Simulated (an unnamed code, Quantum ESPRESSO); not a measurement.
# SrO(001): dielectric constant from slabs in a field, part 2 of 7

Wanted: electronic and ionic screening from finite-field slabs, the first being SrO(001), 5 layers.

Quantum ESPRESSO 7.5; plane-wave DFT, PBE, GBRV ultrasoft pseudopotentials; geometry by the unnamed code with PAW datasets.

So far. Step 2 (Geometry from the unnamed code, 5 layers): The relaxation lowers the energy by 4 meV an atom.

### Step 3. SCF with pw.x, 5 layers: no field

The slab without a field is the reference for all differences.

Level of this step: plane-wave DFT, PBE, GBRV ultrasoft pseudopotentials (Quantum ESPRESSO 7.5).

n5.f0.in reads:

```
&control
  prefix = 'n5.f0'
  outdir = './out'
  pseudo_dir = './pseudo'
  calculation = 'scf'
  tprnfor = .true.
  tefield = .true.
  dipfield = .true.
/
&system
  ibrav = 0
  nat = 10
  ntyp = 2
  ecutwfc = 40
  ecutrho = 200
  occupations = 'fixed'
  edir = 3
  emaxpos = 0.97
  eopreg = 0.04
  eamp = 0.0
/
&electrons
  conv_thr = 1e-10
  mixing_beta = 0.5
  electron_maxstep = 120
/
ATOMIC_SPECIES
  Sr  87.6200  sr_pbe_v1.uspp.F.UPF
  O   15.9990  o_pbe_v1.2.uspp.F.UPF
CELL_PARAMETERS angstrom
  3.67695526220000 0.00000000000000 0.00000000000000
  0.00000000000000 3.67695526220000 0.00000000000000
  0.00000000000000 0.00000000000000 26.40000000000000
ATOMIC_POSITIONS crystal
  Sr  0.000000000000 0.000000000000 0.304703409101
  O   0.500000000000 0.500000000000 0.306844455462
  Sr  0.500000000000 0.500000000000 0.401541621985
  O   -0.000000000000 0.000000000000 0.400680111226
  Sr  -0.000000000000 -0.000000000000 0.499999998144
  O   0.500000000000 0.500000000000 0.500000000552
  Sr  0.500000000000 0.500000000000 0.598458381692
  O   0.000000000000 0.000000000000 0.599319885494
  Sr  -0.000000000000 0.000000000000 0.695296590385
  O   0.500000000000 0.500000000000 0.693155545960
K_POINTS automatic
  6 6 1 0 0 0
```

Launch:

```
> OMP_NUM_THREADS=1 mpirun -n 8 pw.x -nk 2 -in n5.f0.in > n5.f0.out
```

Log:

```text
Program PWSCF v.7.5 starts
[citation notice left out]

     Parallel version (MPI & OpenMP), running on       8 processor cores
     Number of MPI processes:                 8
     Threads/MPI process:                     1

     MPI processes distributed on     1 nodes
[...]
Current dimensions of program PWSCF are:
     Max number of different atomic species (ntypx) = 10
     Max number of k-points (npk) =  40000
     Max angular momentum in pseudopotentials (lmaxx) =  4
     Presently no symmetry can be used with electric field

     K-points division:     npool     =       2
     R & G space division:  proc/nbgrp/npool/nimage =       4
     Subspace diagonalization in iterative solution of the eigenvalue problem:
     a serial algorithm will be used

     Parallelization info
     --------------------
     sticks:   dense  smooth     PW     G-vecs:    dense   smooth      PW
     Min         191     151     45                28777    20549    3434
     Max         193     153     47                28783    20567    3449
     Sum         769     609    185               115121    82233   13767

     Using Slab Decomposition

     bravais-lattice index     =            0
     lattice parameter (alat)  =       6.9484  a.u.
     unit-cell volume          =    2408.6695 (a.u.)^3
     number of atoms/cell      =           10
     number of atomic types    =            2
     number of electrons       =        80.00
     number of Kohn-Sham states=           40
     kinetic-energy cutoff     =      40.0000  Ry
     charge density cutoff     =     200.0000  Ry
     scf convergence threshold =      1.0E-10
     mixing beta               =       0.5000
     number of iterations used =            8  plain     mixing
     Exchange-correlation= SLA  PW   PBE  PBE
                           (   1   4   3   4   0   0   0)

     celldm(1)=   6.948438  celldm(2)=   0.000000  celldm(3)=   0.000000
     celldm(4)=   0.000000  celldm(5)=   0.000000  celldm(6)=   0.000000

     crystal axes: (cart. coord. in units of alat)
               a(1) = (   1.000000   0.000000   0.000000 )
               a(2) = (   0.000000   1.000000   0.000000 )
               a(3) = (   0.000000   0.000000   7.179853 )

     reciprocal axes: (cart. coord. in units 2 pi/alat)
               b(1) = (  1.000000  0.000000  0.000000 )
               b(2) = (  0.000000  1.000000  0.000000 )
               b(3) = (  0.000000  0.000000  0.139279 )

     PseudoPot. # 1 for Sr read from file:
     ./pseudo/sr_pbe_v1.uspp.F.UPF
     Pseudo is Ultrasoft + core correction, Zval = 10.0
     Generated by new atomic code, or converted to UPF format
     Using radial grid of  883 points,  6 beta functions with:
                l(1) =   0
                l(2) =   0
                l(3) =   1
                l(4) =   1
                l(5) =   2
                l(6) =   2
     Q(r) pseudized with  6 coefficients,  rinner =    1.400   1.400   1.400
                                                       1.400   1.400

     PseudoPot. # 2 for O  read from file:
     ./pseudo/o_pbe_v1.2.uspp.F.UPF
     Pseudo is Ultrasoft + core correction, Zval =  6.0
     Generated by new atomic code, or converted to UPF format
     Using radial grid of  737 points,  5 beta functions with:
                l(1) =   0
                l(2) =   0
                l(3) =   1
                l(4) =   1
                l(5) =   2
     Q(r) pseudized with  8 coefficients,  rinner =    0.900   0.900   0.900
                                                       0.900   0.900

     atomic species   valence    mass     pseudopotential
     Sr               10.00    87.62000     Sr( 1.00)
     O                 6.00    15.99900     O ( 1.00)

     No symmetry found

   Cartesian axes

     site n.     atom                  positions (alat units)
         1        Sr     tau(   1) = (   0.0000000   0.0000000   2.1877258  )
         2        O      tau(   2) = (   0.5000000   0.5000000   2.2030982  )
         3        Sr     tau(   3) = (   0.5000000   0.5000000   2.8830100  )
         4        O      tau(   4) = (   0.0000000   0.0000000   2.8768245  )
         5        Sr     tau(   5) = (   0.0000000   0.0000000   3.5899267  )
         6        O      tau(   6) = (   0.5000000   0.5000000   3.5899267  )
         7        Sr     tau(   7) = (   0.5000000   0.5000000   4.2968435  )
         8        O      tau(   8) = (   0.0000000   0.0000000   4.3030290  )
         9        Sr     tau(   9) = (   0.0000000   0.0000000   4.9921276  )
        10        O      tau(  10) = (   0.5000000   0.5000000   4.9767553  )

     number of k points=    20
                       cart. coord. in units 2pi/alat
        k(    1) = (   0.0000000   0.0000000   0.0000000), wk =   0.0555556
        k(    2) = (   0.0000000   0.1666667   0.0000000), wk =   0.1111111
        k(    3) = (   0.0000000   0.3333333   0.0000000), wk =   0.1111111
        k(    4) = (   0.0000000  -0.5000000   0.0000000), wk =   0.0555556
        k(    5) = (   0.1666667   0.0000000   0.0000000), wk =   0.1111111
        k(    6) = (   0.1666667   0.1666667   0.0000000), wk =   0.1111111
        k(    7) = (   0.1666667   0.3333333   0.0000000), wk =   0.1111111
        k(    8) = (   0.1666667  -0.5000000   0.0000000), wk =   0.1111111
        k(    9) = (   0.1666667  -0.3333333   0.0000000), wk =   0.1111111
        k(   10) = (   0.1666667  -0.1666667   0.0000000), wk =   0.1111111
[...]
k(   20) = (  -0.5000000  -0.5000000   0.0000000), wk =   0.0555556

     Dense  grid:   115121 G-vectors     FFT dimensions: (  32,  32, 225)

     Smooth grid:    82233 G-vectors     FFT dimensions: (  27,  27, 216)

     Check: negative core charge=   -0.000002

     Initial potential from superposition of free atoms

     starting charge      79.8317, renormalised to      80.0000

     negative rho (up, down):  3.110E-01 0.000E+00

     Adding external electric field

     Computed dipole along edir(3) :
        Dipole                0.0000 Ry au,          0.0000 Debye
        Dipole field          0.0000 Ry au,

        Potential amp.       -0.0000 Ry
        Total length         47.8932 bohr

     Starting wfcs are   85 randomized atomic wfcs

     Self-consistent Calculation

     iteration #  1     ecut=    40.00 Ry     beta= 0.50
     Davidson diagonalization with overlap
[...]
estimated scf accuracy    <       0.00002895 Ry

     iteration # 11     ecut=    40.00 Ry     beta= 0.50
[...]
negative rho (up, down):  3.255E-01 0.000E+00

[...]
Dipole                0.0000 Ry au,          0.0000 Debye
[...]
total energy              =    -513.43926887 Ry
     estimated scf accuracy    <       0.00000188 Ry

     iteration # 12     ecut=    40.00 Ry     beta= 0.50
[...]
negative rho (up, down):  3.254E-01 0.000E+00

[...]
Dipole                0.0000 Ry au,          0.0000 Debye
[...]
total energy              =    -513.43926954 Ry
     estimated scf accuracy    <       0.00000051 Ry

     iteration # 13     ecut=    40.00 Ry     beta= 0.50
[...]
negative rho (up, down):  3.254E-01 0.000E+00

[...]
Dipole                0.0000 Ry au,          0.0000 Debye
[...]
total energy              =    -513.43926959 Ry
     estimated scf accuracy    <       0.00000003 Ry

     iteration # 14     ecut=    40.00 Ry     beta= 0.50
[...]
negative rho (up, down):  3.254E-01 0.000E+00

[...]
Dipole               -0.0000 Ry au,         -0.0000 Debye
[...]
total energy              =    -513.43926961 Ry
     estimated scf accuracy    <       0.00000001 Ry

     iteration # 15     ecut=    40.00 Ry     beta= 0.50
[...]
negative rho (up, down):  3.254E-01 0.000E+00

[...]
Dipole                0.0000 Ry au,          0.0000 Debye
[...]
total energy              =    -513.43926961 Ry
     estimated scf accuracy    <          2.8E-09 Ry

     iteration # 16     ecut=    40.00 Ry     beta= 0.50
[...]
negative rho (up, down):  3.254E-01 0.000E+00

[...]
Dipole               -0.0000 Ry au,         -0.0000 Debye
[...]
total energy              =    -513.43926961 Ry
     estimated scf accuracy    <          2.2E-09 Ry

     iteration # 17     ecut=    40.00 Ry     beta= 0.50
[...]
negative rho (up, down):  3.254E-01 0.000E+00

[...]
Dipole                0.0000 Ry au,          0.0000 Debye
[...]
total energy              =    -513.43926961 Ry
     estimated scf accuracy    <          3.0E-10 Ry

     iteration # 18     ecut=    40.00 Ry     beta= 0.50
[...]
negative rho (up, down):  3.254E-01 0.000E+00

[...]
Dipole                0.0000 Ry au,          0.0000 Debye
[...]
End of self-consistent calculation

          k = 0.0000 0.0000 0.0000 ( 10189 PWs)   bands (ev):

   -30.8688 -30.8687 -30.6112 -30.3378 -30.3272 -13.8907 -13.8172 -13.6029
   -13.4479 -12.9291 -12.8898 -12.7040 -12.7040 -12.7007 -12.7007 -12.5490
   -12.5490 -12.5012 -12.2573 -12.2573 -12.2119 -12.2119 -12.0769 -11.8118
   -11.6096   0.7511   0.8063   1.2278   1.4199   1.7104   1.7104   1.7172
     1.7172   1.7207   1.7645   1.7645   2.0267   2.0267   2.0364   2.0364

          k = 0.0000 0.1667 0.0000 ( 10232 PWs)   bands (ev):

   -30.8583 -30.8583 -30.5986 -30.3282 -30.3203 -14.0738 -14.0176 -13.8543
   -13.7086 -13.5161 -13.0595 -12.7943 -12.6778 -12.6758 -12.5516 -12.5197
   -12.4441 -12.3243 -12.2392 -12.2032 -12.0782 -11.7920 -11.7563 -11.6032
   -11.4609   0.6358   0.6855   1.1367   1.1767   1.2975   1.3425   1.4681
     1.4733   1.4735   1.5159   1.5231   1.5820   1.7494   1.7723   1.7801

          k = 0.0000 0.3333 0.0000 ( 10260 PWs)   bands (ev):

   -30.8373 -30.8372 -30.5727 -30.3090 -30.3067 -14.4034 -14.3885 -14.2334
   -14.1486 -14.0416 -13.0232 -12.8809 -12.6254 -12.6251 -12.5345 -12.4554
   -12.3513 -12.3483 -12.2028 -12.1897 -11.5708 -11.3683 -11.3543 -11.2565
   -11.1769   0.1806   0.2038   0.4670   0.6187   0.6818   1.0034   1.0132
     1.0191   1.0292   1.0736   1.2517   1.3187   1.3251   1.4185   1.6221

          k = 0.0000-0.5000 0.0000 ( 10294 PWs)   bands (ev):

   -30.8267 -30.8267 -30.5596 -30.3001 -30.2993 -14.5522 -14.5520 -14.3959
   -14.3303 -14.2392 -12.9816 -12.8812 -12.5993 -12.5993 -12.4662 -12.4360
   -12.4193 -12.3260 -12.1860 -12.1845 -11.3724 -11.2159 -11.1765 -11.1216
   -11.0444  -0.0961  -0.0829   0.1473   0.3173   0.3797   0.8131   0.8246
     0.8702   0.9225   0.9326   1.1126   1.1189   1.2078   1.3760   1.5611

          k = 0.1667 0.0000 0.0000 ( 10232 PWs)   bands (ev):

   -30.8583 -30.8583 -30.5986 -30.3282 -30.3203 -14.0738 -14.0176 -13.8543
   -13.7086 -13.5161 -13.0595 -12.7943 -12.6778 -12.6758 -12.5516 -12.5197
   -12.4441 -12.3243 -12.2392 -12.2032 -12.0782 -11.7920 -11.7563 -11.6032
   -11.4609   0.6358   0.6855   1.1367   1.1767   1.2975   1.3425   1.4681
     1.4733   1.4735   1.5159   1.5231   1.5820   1.7494   1.7723   1.7801

          k = 0.1667 0.1667 0.0000 ( 10264 PWs)   bands (ev):

   -30.8483 -30.8483 -30.5867 -30.3188 -30.3129 -14.1482 -14.0952 -13.9482
   -13.8028 -13.6383 -13.0457 -12.8199 -12.8138 -12.8096 -12.6698 -12.4993
   -12.3639 -12.3612 -12.3069 -12.3058 -11.8472 -11.6230 -11.5956 -11.4799
   -11.3668   0.5168   0.5529   0.8321   0.9633   1.0077   1.1123   1.1913
     1.3260   1.4688   1.4900   1.5225   1.6024   1.7057   1.8515   1.8763

[...]
highest occupied level (ev):     2.0364

!    total energy              =    -513.43926961 Ry
     estimated scf accuracy    <          5.2E-12 Ry

     The total energy is the sum of the following terms:
     one-electron contribution =   -3822.59430648 Ry
     hartree contribution      =    1936.43512292 Ry
     xc contribution           =    -128.46252753 Ry
     ewald contribution        =    1501.18244148 Ry
     electric field correction =       0.00000000 Ry

     convergence has been achieved in  18 iterations

     negative rho (up, down):  3.254E-01 0.000E+00

     Forces acting on atoms (cartesian axes, Ry/au):

     atom    1 type  1   force =     0.00000001    0.00000001   -0.00009007
     atom    2 type  2   force =     0.00000000    0.00000000   -0.00017146
     atom    3 type  1   force =    -0.00000001    0.00000001    0.00002858
     atom    4 type  2   force =    -0.00000000    0.00000000    0.00003307
     atom    5 type  1   force =    -0.00000004   -0.00000003    0.00000008
     atom    6 type  2   force =     0.00000001   -0.00000001    0.00000002
     atom    7 type  1   force =     0.00000001   -0.00000000   -0.00002866
     atom    8 type  2   force =     0.00000000    0.00000001   -0.00003310
     atom    9 type  1   force =     0.00000001    0.00000001    0.00009014
     atom   10 type  2   force =     0.00000001   -0.00000000    0.00017140

     Total force =     0.000281     Total SCF correction =     0.000009

[...]
=------------------------------------------------------------------------------=
   JOB DONE.
=------------------------------------------------------------------------------=
```

Numbers from this step:

| Property | Result |
| --- | --- |
| free energy | -6985.6971 eV |
| dipole along the normal | 0 e·Å |
| valence top, on the run's zero | 2.036 eV |

The run needed 18 iterations to bring the estimated error under 1e-10 Ry.

### Step 4. Potential by pp.x, 5 layers

plot_num = 11 writes the bare and Hartree potential. It leaves out exchange and correlation, which fade slowly, so it flattens close to the surface.

n5.f0.pot.in reads:

```
&inputpp
  prefix = 'n5.f0'
  outdir = './out'
  filplot = 'n5.f0.pot.dat'
  plot_num = 11
/
```

Launch:

```
> OMP_NUM_THREADS=1 mpirun -n 8 pp.x -in n5.f0.pot.in > n5.f0.pot.out
```

Log:

```text
[banner, memory and clock lines left out]
Program POST-PROC v.7.5 starts

          URL

     ./out/n5.f0.save/

     IMPORTANT: XC functional enforced from input :
     Exchange-correlation= PBE
                           (   1   4   3   4   0   0   0)
     Any further DFT definition will be discarded
     Please, verify this is what you really want

     Check: negative core charge=   -0.000002

     negative rho (up, down):  3.254E-01 0.000E+00

     Adding external electric field

     Computed dipole along edir(3) :
        Dipole                0.0000 Ry au,          0.0000 Debye
        Dipole field          0.0000 Ry au,

        Potential amp.       -0.0000 Ry
        Total length         47.8932 bohr

     Calling punch_plot, plot_num =  11

     Adding external electric field

     Computed dipole along edir(3) :
        Dipole                0.0000 Ry au,          0.0000 Debye
        Dipole field          0.0000 Ry au,

        Potential amp.       -0.0000 Ry
        Total length         47.8932 bohr

     Writing data to file  n5.f0.pot.dat
     Message from routine chdens:
     namelist plot not found or invalid, exiting
```

Numbers from this step:

- slope of the potential above: 3.33e-4 eV/Å
- upper vacuum line continued to the top atoms, over the valence top: 3.602 eV
- slope of the potential below: -2.51e-4 eV/Å
- lower vacuum line continued to the bottom atoms, over the valence top: 3.603 eV
- vacuum level at the upper face over the valence top of the mesh: 3.604 eV
- vacuum level at the lower face over the valence top of the mesh: 3.604 eV

Electrostatic potential energy of an electron, with the sawtooth; zero at the highest filled level of the SCF mesh. Potential energy, planar mean against z:

| z (Å) | potential energy, planar mean (eV) |
| --- | --- |
| 0.0 | 3.60 |
| 0.5 | 3.60 |
| 1.0 | 3.60 |
| 1.5 | 3.60 |
| 2.0 | 3.60 |
| 2.5 | 3.60 |
| 3.0 | 3.60 |
| 3.5 | 3.60 |
| 4.0 | 3.60 |
| 4.5 | 3.60 |
| 5.0 | 3.59 |
| 5.5 | 3.55 |
| 6.0 | 3.45 |
| 6.5 | 3.11 |
| 7.0 | 1.80 |
| 7.5 | -5.11 |
| 8.0 | -18.7 |
| 8.5 | -8.78 |
| 9.0 | 1.03 |
| 9.5 | 1.76 |
| 10.0 | -4.06 |
| 10.5 | -18.3 |
| 11.0 | -9.88 |
| 11.5 | 0.602 |
| 12.0 | 1.78 |
| 12.5 | -2.01 |
| 13.0 | -16.5 |
| 13.5 | -13.6 |
| 14.0 | -0.486 |
| 14.5 | 1.85 |
| 15.0 | -0.378 |
| 15.5 | -13.2 |
| 16.0 | -16.5 |
| 16.5 | -1.88 |
| 17.0 | 1.95 |
| 17.5 | 0.232 |
| 18.0 | -12.2 |
| 18.5 | -17.1 |
| 19.0 | -2.68 |
| 19.5 | 2.25 |
| 20.0 | 3.22 |
| 20.5 | 3.48 |
| 21.0 | 3.56 |
| 21.5 | 3.59 |
| 22.0 | 3.60 |
| 22.5 | 3.60 |
| 23.0 | 3.60 |
| 23.5 | 3.60 |
| 24.0 | 3.60 |
| 24.5 | 3.60 |
| 25.0 | 3.60 |
| 25.5 | 3.60 |
| 26.0 | 3.60 |

The vacuum is flat to 0.3 meV/Å, so its level is well defined. Inside the slab the curve depends on the local part of the pseudopotentials; only the vacuum level has a meaning of its own.

(Part 2 of 7 ends here.)

[Logs are printed without paths, hosts, clocks, repeated set-up lines and the standing remarks that a program may print on its own settings, such as how far it seeks lower states.]

[Hosts, paths, dates, database ids (printed as entryN), source tags and the programs' standing remarks are cut or masked in the printed files.]

[Maps of the electrostatic potential energy from the unnamed code leave out the sawtooth potential of an applied field or a dipole correction, so their vacuum need not be flat; planar profiles and work functions include it.]
